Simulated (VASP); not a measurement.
Crystal: K2Se.

```
Se K
1.0
     0.00000    3.84050    3.84050
     3.84050    0.00000    3.84050
     3.84050    3.84050    0.00000
Se K
1 2
Direct
  0.00000 0.00000 0.00000
  0.25000 0.25000 0.25000
  0.75000 0.75000 0.75000
```

The cell was built by a generator and needn't be a form met in nature.

Base run:

| Quantity | Value |
| --- | --- |
| Program | VASP 6.6.1 |
| Functional | PBEsol |
| Potentials or basis | VASP PAW PBE potentials, release 64 (Se, K_sv) |
| Cutoff | 520 eV |
| k mesh | 4 × 4 × 4 |
| Occupations | gaussian, width 0.01 eV |
| Spin | no spin polarisation |

Its results: band gap on the k mesh 2.05 eV, indirect (least direct gap 2.19 eV); pressure -0.4 GPa.

Task: The run is repeated on the same cell with these changes: functional from PBEsol to HSE06. What comes out?

Result: Band gap on the k mesh 3.01 eV, indirect (least direct gap 3.12 eV); pressure 0.2 GPa.

HSE06 gives the wider gap, since exact exchange removes part of the self-interaction.

Caveats: the PAW data sets were made with another functional, which shifts forces and pressure a little.

A k mesh can miss the band edges.

Wall-clock times with 3 atoms in the input: PBEsol single point, 21 s; HSE06 single point, 27 min. They ran on one MPI rank of Intel Xeon Platinum 8259CL (Skylake/Cascade Lake). Launch command: `mpirun -np 1 vasp_std > vasp.out`. Each time covers all that its run computed. The hosts were shared with other jobs.
